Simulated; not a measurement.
Input

```yaml
crystal:
  lattice:
    - [0.0, 3.0996443189, 3.0996443189]
    - [3.0996443189, 0.0, 3.0996443189]
    - [3.0996443189, 3.0996443189, 0.0]
  atoms:
    - { symbol: Hf, position: [0.125, 0.125, 0.125] }
    - { symbol: Hf, position: [0.875, 0.875, 0.875] }
hamiltonian:
  xc: pbesol
  pseudopotentials:
    kind: paw
    paw:
      Hf: "pseudopotentials/Hf.paw"
basis:
  ecutwfc: 420
  fft_grid_basis: typed
kpoints:
  mp_grid: { grid: [10, 10, 10], shift: [0, 0, 0] }
magnetization:
  spin_polarized: false
scf:
  occupations: { method: fermi_dirac, width: 0.1 }
  lower_state_search: "off"
output:
  stress: true
  write_density: true
  write_potential: true
  elf: true
  volumetric_format: npy
```

and its output:

```
Warning: the record states the generating functional pbe (its physics header spells it `PBE`), which answers neither for hamiltonian.xc's functional nor for the pbesol family's — results may be inconsistent (PPs are generated against a specific XC)
Engine: dft, aarch64-unknown-linux-gnu
Pseudopotentials: kind: paw
Pseudopotential: Hf, paw, valence charge 26, recommended cutoff 420 eV (normal) 
Functional definition: PBEsol
  exchange = pbesol_x
  correlation = pbesol_c
Crystal: 2 atoms, lattice volume = 59.561 Å³
Basis set: ecut = 420 eV, 1211 PW (Γ)
Bands: 32, of which v1, the nominal top of the filled ones, is band 26 counted from 1 (25 counted from 0)
Symmetry: 48 space group operations
Space group: Fd-3m (ITA 227), of the structure as read, at distance tolerance 3.9e-5 Å
k-points: 47 of 1000
Non-local potential: Hf, projectors of the file, l = 0: 3, l = 1: 2, l = 2: 2, l = 3: 3
PAW form: soft (Blöchl's): semilocal exchange-correlation on the pseudo side does not see the compensation charge
PAW frozen core: Hf, regenerated for the run's functional, and the local potential with it (the file was generated under x = pbe(κ = 0.804, μ = 0.2195149727645171), c = pbe(β = 0.06672455060314922))
PAW one-centre angular grid: Hf, 590 points (default); XC on 64 Gauss nodes
Initial density: superposition of atomic densities (neutral atoms: chi_scale 0, normalization atom), corrected by the library's trained network
Initial wavefunctions: pseudopotential atomic-orbital guess
Functional: x = pbesol(κ = 0.804, μ = 0.12345679012345678), c = pbesol(β = 0.046)
SCF iter   1: F=—  HF=-31190.513609 eV  |F-HF|=—  |Δ(HF+E_count)|=         —  Δρ=7.83e-3  dr2=4.13e-2  ethr=1.77e-3  ⟨swp⟩=5.1  Hψ=5027  notcnv=0
SCF iter   2: F=—  HF=-31190.504112 eV  |F-HF|=—  |Δ(HF+E_count)|=   9.50e-3  Δρ=2.16e-3  dr2=1.65e-3  ethr=7.93e-5  ⟨swp⟩=2.9  Hψ=3301  notcnv=0
SCF iter   3: F=—  HF=-31190.505425 eV  |F-HF|=—  |Δ(HF+E_count)|=   1.31e-3  Δρ=1.87e-3  dr2=1.92e-3  ethr=3.18e-6  ⟨swp⟩=3.3  Hψ=3512  notcnv=0
SCF iter   4: F=—  HF=-31190.502924 eV  |F-HF|=—  |Δ(HF+E_count)|=   2.50e-3  Δρ=1.58e-4  dr2=2.59e-5  ethr=3.18e-6  ⟨swp⟩=2.3  Hψ=2816  notcnv=0
SCF iter   5: F=—  HF=-31190.502923 eV  |F-HF|=—  |Δ(HF+E_count)|=   4.61e-7  Δρ=2.52e-5  dr2=3.31e-7  ethr=4.97e-8  ⟨swp⟩=2.6  Hψ=2655  notcnv=0
SCF iter   6: F=-31190.502923 eV  HF=-31190.502923 eV  |F-HF|=2.34e-9  |Δ(HF+E_count)|=   1.05e-7  Δρ=3.01e-6  dr2=2.81e-9  ethr=1.92e-10  ⟨swp⟩=12.5  Hψ=13389  notcnv=0
SCF 1 converged in 6 iterations: F = -31190.502923 eV  dr2 = 2.81e-9
  Residual-converged pass: ⟨swp⟩=1.0  Hψ=1692  notcnv=0  max |occ|·‖R‖ = 7.1e-9 eV (tolerance 1.0e-8 eV)  dr2=2.81e-9  dr2_onsite=5.75e-10  max |Δocc| = 4.2e-11
SCF converged after 6 iterations
Free energy (F): -31190.502923 eV
Harris-Foulkes:  -31190.502923 eV  (|F-HF|=2.34e-9)
Internal energy: -31190.358099 eV  (E = F + TS)
E sigma→0 (E₀):  -31190.430511 eV
Entropy (-TS):   -0.144824 eV (-72.412 meV/atom)
Fermi energy:    13.490390 eV
--- Per-component energies (eV) ---
  E_band       = -252.367671
  E_kinetic    = 859.116654
  E_local      = -12874.651659  (includes V_loc(G=0)·N_el)
  E_nonlocal   = -2476.184313
  E_hartree    = 5970.611328
  E_xc         = -596.004031
  E_vxc        = -532.443678  (∫ρ·V_xc dr)
  E_paw        = -13617.365537  (= ΣΔE_a)
  E_vpaw       = 2830.576007  (= ΣTr[D̂ρ^β])
  E_aug_tail   = -0.000003  (compensation charges beyond the density's cutoff)
  E_ewald      = -8458.382721
  E_core_change = 2.502183  (= ΣΔE_core)
  E_smearing   = -0.144824  (= −TS)
  E_closure    = -0.000000  (closes the sum)
  Σ components = -31190.502923   (vs F -31190.502923, Δ=0.00e0)
--- Stress (GPa, compression-positive) ---
        2.817697      -0.000000       0.000000
       -0.000000       2.817697      -0.000000
        0.000000      -0.000000       2.817697
  P = ⅓ Tr σ = 2.8177 GPa (28.177 kbar)
--- Band table (eV; the first three rows and the last of 47) ---
  k-point 0: bands = ["-48.4281", "-48.1221", "-17.4692", "-17.4692", "-17.4692", "-16.5686", "-16.5686", "-16.5686", "1.6167", "1.6683", "1.6683", "1.6683", "1.7041", "1.7041", "1.7041", "1.7650", "1.7650", "1.7650", "1.7877", "1.7877", "1.7877", "1.7999", "8.0150", "12.8640", "12.8640", "13.6469", "13.6469", "13.6469", "15.8170", "15.8170", "15.8170", "20.0632"]
  k-point 1: bands = ["-48.4226", "-48.1277", "-17.4799", "-17.4799", "-17.4684", "-16.5710", "-16.5570", "-16.5570", "1.6188", "1.6681", "1.6681", "1.6685", "1.7033", "1.7068", "1.7068", "1.7617", "1.7617", "1.7644", "1.7874", "1.7874", "1.7875", "1.7985", "8.1743", "12.7688", "12.7688", "13.6109", "13.8268", "13.8268", "15.4641", "15.7933", "15.7933", "20.0159"]
  k-point 2: bands = ["-48.4071", "-48.1437", "-17.5067", "-17.5067", "-17.4667", "-16.5770", "-16.5281", "-16.5281", "1.6248", "1.6690", "1.6691", "1.6691", "1.7010", "1.7124", "1.7124", "1.7541", "1.7541", "1.7625", "1.7855", "1.7855", "1.7871", "1.7951", "8.6310", "12.6648", "12.6648", "13.5375", "14.0785", "14.0785", "14.6429", "15.8359", "15.8359", "19.8579"]
  k-point 46: bands = ["-48.2763", "-48.2763", "-17.6750", "-17.6750", "-17.0297", "-17.0297", "-16.3506", "-16.3506", "1.6609", "1.6609", "1.6884", "1.6884", "1.6994", "1.6994", "1.7281", "1.7281", "1.7483", "1.7483", "1.7669", "1.7669", "1.7846", "1.7846", "11.7406", "11.7406", "12.5612", "12.5612", "14.2954", "14.2954", "14.9713", "14.9713", "18.1523", "18.1523"]
```

The PBEsol equation of state behind this (2 atoms in its input) took 2.9 s of wall time on 2 threads (processor not recorded). The program was a development build.
